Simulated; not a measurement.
SiGe, ordered on the diamond lattice (Pmma) with 4 atoms a cell, relaxed with r2SCAN: 5 runs in a PAW code, each a calculation of independent-particle optics. The symmetry is Pmma (No. 51, orthorhombic); conventional cell a = 3.925 Å, b = 3.931 Å, c = 5.537 Å, 21.36 Å³ an atom. Si is surrounded by 2 Si at 2.37 Å and 2 Ge at 2.40 Å; Ge is surrounded by 2 Si at 2.40 Å and 2 Ge at 2.44 Å. Note: simulated data, non-magnetic, for a generated structure that need not be the stable one.

```yaml
crystal:
  lattice:
    - [3.92528, 0.00000, 0.00000]
    - [0.00000, 3.93059, 0.00000]
    - [0.00000, 0.00000, 5.53686]
  atoms:
    - { symbol: Si, position: [0.75000, 0.00000, 0.87999] }
    - { symbol: Si, position: [0.25000, 0.00000, 0.12001] }
    - { symbol: Ge, position: [0.25000, 0.50000, 0.36938] }
    - { symbol: Ge, position: [0.75000, 0.50000, 0.63062] }
```

On meshes this coarse, single peaks can be features of the mesh. No local fields, no excitons; the zone sum runs over the cells of the mesh, and ε∞ includes the bands left out of the spectrum. Up to four peaks are listed, those above 15 % of the tallest and inside the complete range; the four can differ from row to row. Rows marked drawn have settings drawn at random (some not listed).

```csv
functional,k mesh,broadening (eV),scissors (eV),range (eV),settings,direct gap on the mesh before scissors (eV),ε∞ xx,ε∞ yy,ε∞ zz,complete up to (eV),tallest peaks of mean ε₂ (eV)
PBE,6×6×4,0.1,0.00,0–12,chosen,0.58,15.83,15.88,15.71,12.0,2.25 3.75 4.80
r2SCAN,6×6×4,0.1,0.00,0–12,chosen,0.79,13.49,13.54,13.47,12.0,4.10
PBE,6×6×4,0.1,0.59 (to HSE06),0–12,chosen,0.58,13.58,13.61,13.52,12.0,2.85 4.30 5.40
PBEsol,6×6×4,0.25,0.30,0–10,drawn,0.49,15.43,15.52,15.31,10.0,3.80
```

Q: Estimate from these rows what the further settings give.
```csv
functional,k mesh,broadening (eV),scissors (eV),range (eV),settings
r2SCAN,4×4×2,0.15,2.50,2–30,drawn
```

A:
```
functional  k mesh  broadening (eV)  scissors (eV)  range (eV)  settings  direct gap on the mesh before scissors (eV)  ε∞ xx  ε∞ yy  ε∞ zz  complete up to (eV)  tallest peaks of mean ε₂ (eV)
    r2SCAN   4×4×2             0.15           2.50        2–30     drawn                                         0.79   8.64   8.65   8.65                 30.0                           6.60
```

The fundamental gap is indirect (0.37 eV with PBE on 6×6×4); the table holds the direct one.

Spin-orbit coupling is left out.

Time and hardware: 5 timed runs behind this (inputs of 4 atoms) took 24 to 54 s of wall time each (median 28 s), on 4 threads of Arm Neoverse V1. Launch command: `dft run input.yaml --threads 4 --pin off --max-ram 3686MiB --backend cpu --events-out ev --progress --plain --runs-dir out`. The hosts were shared with other jobs. The program was a development build.
